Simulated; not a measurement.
## ZnO with Te replacing O — gradients around a point defect

Defect: Te replacing O, neutral cell, 48 atoms; a supercell of ZnO (wurtzite type, P6_3mc) built from a structure deposited in the COD, with the ions relaxed around the defect (PBE).

```xyz
48
Lattice="6.4986 0.0000 0.0000 -4.8740 8.4419 0.0000 0.0000 0.0000 10.4114" Properties=species:S:1:pos:R:3 pbc="T T T"
Zn   -0.2296    2.0478    2.8304
Zn   -0.0555    1.9074    7.6403
Zn   -1.5716    4.7497    2.6145
Zn   -1.6171    4.7102    7.8887
Zn   -3.2772    7.0630    2.8275
Zn   -3.2544    7.4188    7.6222
Zn    3.4649    2.1103    2.8123
Zn    3.3045    1.9324    7.6461
Zn    1.5853    4.5816    2.5774
Zn    1.6209    4.6961    7.8921
Zn    0.0189    7.5557    2.5324
Zn    0.0058    7.4974    7.9185
Zn    1.6253    0.9311   -0.6829
Zn    1.6345    0.9181    5.1600
Zn   -0.0056    3.7091   -0.0190
Zn    0.0079    3.8159    5.2663
Zn   -1.6607    6.5980    0.0082
Zn   -1.5452    6.5476    5.2465
Zn    4.8723    0.9972    0.0016
Zn    4.8654    0.8561    5.2307
Zn    3.2569    3.7217    0.0033
Zn    3.2509    3.8477    5.2544
Zn    1.6593    6.5783    0.0261
Zn    1.5484    6.5223    5.2333
Te    1.6288    0.8587    1.8094
O     1.6308    0.9338    7.1977
O    -0.0564    3.7703    1.9574
O     0.0001    3.8090    7.2124
O    -1.5748    6.5521    1.9796
O    -1.5607    6.5503    7.1964
O     4.8576    0.9962    1.9889
O     4.8660    0.8661    7.1736
O     3.3059    3.8642    1.9853
O     3.2528    3.8361    7.2047
O     1.5613    6.4458    1.9979
O     1.5601    6.5347    7.1877
O    -0.0333    1.9084    4.7659
O    -0.0754    1.9157    9.6067
O    -1.6104    4.6950    4.5870
O    -1.6211    4.7055    9.8397
O    -3.2502    7.4190    4.7628
O    -3.2591    7.3965    9.5958
O     3.2868    1.9314    4.7537
O     3.3220    1.9310    9.6148
O     1.6201    4.6743    4.5606
O     1.6233    4.6788    9.8490
O     0.0060    7.4936    4.5223
O     0.0074    7.5269    9.8779
```

Sites (sets of like atoms) are named by element and the number of their first atom in this list.

The defect sits at fractional position (0.3269, 0.1017, 0.1738).

The numbers come from a DFT calculation (r2SCAN, plane waves and PAW, scalar-relativistic, 500 eV cutoff, Γ-centred 3×2×2 k-points, Fermi–Dirac smearing 0.01 eV).

V_zz is the principal component of the electric field gradient with the largest magnitude, η = (V_xx − V_yy)/V_zz and C_Q = eQV_zz/h.

Moments used: Q(67Zn) = 122.0 mb; Q(17O) = -25.58 mb. A dash for C_Q marks nuclei without such a moment.

The last gradient column comes from a run on the pure host: its own cell of 4 atoms at the same lattice, r2SCAN, 12×12×7 k-points, ions relaxed with PBE. Small differences can come from the two k-meshes.

Q: What gradients do the nuclei at and around the defect feel?

A: The run is not spin-polarised.

```
site  atoms alike  distance (Å)  to the next image (Å)  V_zz (10²¹ V/m²)     η  C_Q (MHz)  V_zz (η) in the pure host
  Te            1          0.00                   6.50             -8.32  0.89          –             O -0.27 (0.00)
 Zn1            1          2.43                   4.90              4.00  0.25       11.8                0.53 (0.00)
 Zn7            1          2.44                   4.93              4.08  0.24       12.0                0.53 (0.00)
 Zn5            1          2.46                   6.49              5.33  0.23       15.7                0.53 (0.00)
Zn13            1          2.49                   6.96              5.87  0.04       17.3                0.53 (0.00)
 O29            1          3.22                   5.56             -3.40  0.90       2.10               -0.27 (0.00)
 O31            1          3.24                   3.28             -5.99  0.66       3.70               -0.27 (0.00)
 O42            1          3.24                   7.23             -3.58  0.72       2.21               -0.27 (0.00)
 O44            1          3.29                   5.57             -3.52  0.91       2.18               -0.27 (0.00)
 O34            1          6.06                   6.37             -0.85  0.46      0.528               -0.27 (0.00)
 Zn4            1          6.52                   6.64             -1.33  0.50      -3.93                0.53 (0.00)
```

The nearest sites are listed, then the nearest (where missing) and the farthest of each element: 11 of 48 sites, with |V_zz| up to 3.53 on the others.

Against the pure host, among the host's own atoms, the gradient tensor moves most on O31 at 3.24 Å, by 6.12 along its most changed direction (V_zz from -0.27 to -5.99, now along another axis); on Zn4, the farthest listed (6.52 Å), it moves by 1.84. On Zn1, Zn7, Zn5, O29 and O31 the largest value lies along another axis than in the host, so the two V_zz can't be compared directly. On Zn4 the defect's part outweighs the host's, and V_zz turns sign along the same axis.

The impurity has 4 Zn at 2.43–2.49 Å.

The defect repeats with the cell of 48 atoms, so it feels its images. O31, O34 and Zn4 lie about as near to a second image as to the first, so V_zz and η there (zeros too) aren't those beside a lone defect. The shape of the repeated cell lowers the symmetry of the defect's site from 3m to 1, so η and the spread among like neighbours partly reflect the cell. Without spin–orbit coupling the gradients at and beside Te can be off by some per cent, at some sites by far more. With these PAW files V_zz is typically within 2 to 3 % of all-electron values, but misses above 10 % occur on Zn. With a gap of 0.3 eV on this mesh, small gradients can still move by 0.1 × 10²¹ V/m² or more as the k-mesh gets denser. Where η is near 1 the sign of V_zz means little.

Hardware: 4 threads of Arm Neoverse V1 (aarch64; 8 cores open to the job, memory cap 8.0 GiB, no GPU), a shared host with a load of 0.6 a core. Wall time 2.7 min, CPU time 11 min, peak memory 4.9 GiB.
